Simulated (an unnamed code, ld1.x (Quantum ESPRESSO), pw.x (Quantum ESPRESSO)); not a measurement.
Equation-of-state test of one TM potential (Os (Z = 76))

```
Element                 : osmium (Os)
Generator               : ld1.x (Quantum ESPRESSO) 7.5
Type                    : norm-conserving Troullier–Martins (Kleinman–Bylander form)
Functional              : PBE
Relativity              : scalar-relativistic
Frozen core             : [Xe] 4f14
Valence charge          : 8
Reference configuration : 5d6 6s2 6p0
Partial waves           : 6p (bound, empty): rc 2.80 bohr; 5d (bound): rc 2.50 bohr; 6s (bound): rc 2.30 bohr
Local potential         : the s channel
Core correction         : none
```

Atomic tests: cutoffs needed: 30 Ry and 35 Ry (the cutoffs (Ry, on a coarse ladder) from which the occupation-weighted sum of valence levels, in a spherical-Bessel basis at the reference potential, stays within 10 and 1 mRy of its value at 400 Ry); ghost test: no extra level below or beside the all-electron valence levels (p, d, s, f tested) (spherical-Bessel basis up to 400 Ry, 20 bohr box); largest excitation error: -56 meV (all-electron minus pseudo) for 5d5 6s2 6p1, out of 7 test configurations.

Crystal test: sc Os in pw.x 7.5, no spin, 13³ k-points, Fermi–Dirac smearing 0.01 Ry, cutoffs 45/180 Ry. The reference is all-electron LAPW (unnamed code) with the same functional, mesh and smearing; V0 and B0 come from Birch–Murnaghan fits to the pressures at five volumes. Errors are pseudo minus all-electron; Δ is the rms difference of the E(V) curves that follow from these fits, minima aligned, over ±6 % about the mean V0. Mesh and smearing are coarse, so the numbers serve the comparison and aren't converged zero-temperature values; the lattice is a test structure that the element need not adopt.

All-electron: a0 = 2.558 Å (V0 = 16.75 Å³/atom), B0 = 267.5 GPa.

Q: How far does the potential miss the all-electron equation of state?

A: mean pressure error (GPa): +12.18; a0 (Å): 2.595; a0 error (%): +1.42; B0 error (%): -3.5; Δ (meV/atom): 41.6. The largest radius (2.80 bohr) exceeds half the bond length (2.42 bohr), so the spheres overlap, which is one possible source of error among others. This is a poor potential for the solid.

```tsv
V (Å³/atom)	P all-electron (GPa)	P pseudo (GPa)
15.904	15.62	30.24
16.322	7.31	20.58
16.741	0.11	12.16
17.160	-6.14	4.83
17.578	-11.55	-1.57
```

Q: At the middle volume, how do free energy and pressure move when the wave cutoff is lowered (ecutrho kept at four times it)?

A:

```json
{"cutoff (Ry)": "20", "shift of F (meV/atom)": "+3813.6", "shift of P (GPa)": "-146.80"}
{"cutoff (Ry)": "27", "shift of F (meV/atom)": "+346.0", "shift of P (GPa)": "-23.85"}
{"cutoff (Ry)": "36", "shift of F (meV/atom)": "+2.9", "shift of P (GPa)": "-0.13"}
```

Input at the middle volume:

```
&control
  calculation='scf', prefix='x', pseudo_dir='./', outdir='./tmp', tstress=.true., disk_io='none'
/
&system
  ibrav=0, nat=1, ntyp=1, ecutwfc=45, ecutrho=180, nbnd=11,
  occupations='smearing', smearing='fd', degauss=0.01
/
&electrons
  conv_thr=1e-09, mixing_beta=0.4, electron_maxstep=70
/
ATOMIC_SPECIES
Os 1.0 Os.UPF
CELL_PARAMETERS angstrom
  2.55815663 0.00000000 0.00000000
  0.00000000 2.55815663 0.00000000
  0.00000000 0.00000000 2.55815663
ATOMIC_POSITIONS crystal
Os 0.0000 0.0000 0.0000
K_POINTS automatic
13 13 13 0 0 0
```

```bash
pw.x < Os.scf.in > Os.scf.out
```

Lines of the output:

```
Message from routine setup:
     using ibrav=0 with symmetry is DISCOURAGED, use correct ibrav instead
     lattice parameter (alat)  =       4.8342  a.u.
     unit-cell volume          =     112.9739 (a.u.)^3
     number of electrons       =         8.00
     number of Kohn-Sham states=           11
     kinetic-energy cutoff     =      45.0000  Ry
     charge density cutoff     =     180.0000  Ry
     scf convergence threshold =      1.0E-09
     Exchange-correlation= PBE
     number of k points=    84  Fermi-Dirac smearing, width (Ry)=  0.0100
     iteration #  1     ecut=    45.00 Ry     beta= 0.40
     total energy              =     -30.35488778 Ry
     estimated scf accuracy    <       0.00564120 Ry
     iteration #  2     ecut=    45.00 Ry     beta= 0.40
     total energy              =     -30.35497390 Ry
     estimated scf accuracy    <       0.00114707 Ry
     iteration #  3     ecut=    45.00 Ry     beta= 0.40
     total energy              =     -30.35504685 Ry
     estimated scf accuracy    <       0.00009296 Ry
     iteration #  4     ecut=    45.00 Ry     beta= 0.40
     total energy              =     -30.35505029 Ry
     estimated scf accuracy    <       0.00000047 Ry
     iteration #  5     ecut=    45.00 Ry     beta= 0.40
     total energy              =     -30.35505038 Ry
     estimated scf accuracy    <       0.00000013 Ry
     iteration #  6     ecut=    45.00 Ry     beta= 0.40
     the Fermi energy is    15.6099 ev
!    total energy              =     -30.35505040 Ry
     estimated scf accuracy    <          2.7E-10 Ry
     smearing contrib. (-TS)   =      -0.00631767 Ry
     The total energy is F=E-TS. E is the sum of the following terms:
     one-electron contribution =      11.69482481 Ry
     hartree contribution      =       1.80799067 Ry
     xc contribution           =      -6.28867124 Ry
     ewald contribution        =     -37.56287698 Ry
     convergence has been achieved in   6 iterations
          total   stress  (Ry/bohr**3)                   (kbar)     P=      121.61
     Message from routine punch:
     Nothing written, as per user request (disk_io='none')
```

The run at the middle volume (84 k-points, 6 iterations) took about 5.4 s on one core of a shared host (Neoverse-V1, 32 threads, 247 GiB, load 21).
